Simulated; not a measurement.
# LuAg (CsCl type): a single-point run

The task is a single-point run on LuAg (CsCl type). The structure is shown as the input types it.

Program: an electronic-structure code. Level of theory: DFT r2SCAN, scalar-relativistic, plane waves, PAW. These are calculated values, not measurements.

## 1. Starting point

It takes space group Pm-3m (No. 221, cubic). The conventional cell has a = 3.537 Å, b = 3.537 Å, c = 3.537 Å, α = 90.00°, β = 90.00°, γ = 90.00°. Lu (site symmetry m-3m) is surrounded by 8 Ag at 3.06 Å. Around Ag (site symmetry m-3m) lie 8 Lu at 3.06 Å.

As a file:

```xyz
2
Lattice="3.5365 0.0000 0.0000 0.0000 3.5365 0.0000 0.0000 0.0000 3.5365" Properties=species:S:1:pos:R:3 pbc="T T T"
Lu    0.0000    0.0000    0.0000
Ag    1.7683    1.7683    1.7683
```

## 2. Input and run

Input file input.yaml:

```yaml
crystal:
  lattice:
    - [3.5365044168, 0.0, 0.0]
    - [0.0, 3.5365044168, 0.0]
    - [0.0, 0.0, 3.5365044168]
  atoms:
    - { symbol: Lu, position: [0.0, 0.0, 0.0] }
    - { symbol: Ag, position: [0.5, 0.5, 0.5] }
basis:
  ecutwfc: 500
  ecutrho_ratio: 4
kpoints:
  mp_grid: { grid: [1, 1, 1] }
hamiltonian:
  xc: r2scan
scf:
  occupations: { method: gaussian, width: 0.05 }
  max_iter: 75
output:
  forces: true
  stress: true
```

Run with:

```sh
$ dft run input.yaml --threads 2 --pin off --max-ram 2662MiB --backend cpu --events-out ev --progress --plain --runs-dir out
```

What happens when this is run?

This run ends as converged. It gives a pressure of -17 GPa, which is large.

Look at the input: kpoints.mp_grid.grid is [1, 1, 1]. Band dispersion is ignored when only one k-point is used.

The test: set kpoints.mp_grid.grid to [10, 10, 10].

Run times: of two timed runs behind this (inputs of 2 atoms), the shorter took 1.7 s of wall time and the longer 6.5 s, on 2 threads of Arm Neoverse V1. Of these: r2SCAN single point, 6.5 s. The hosts were shared with other jobs. The program was a development build.
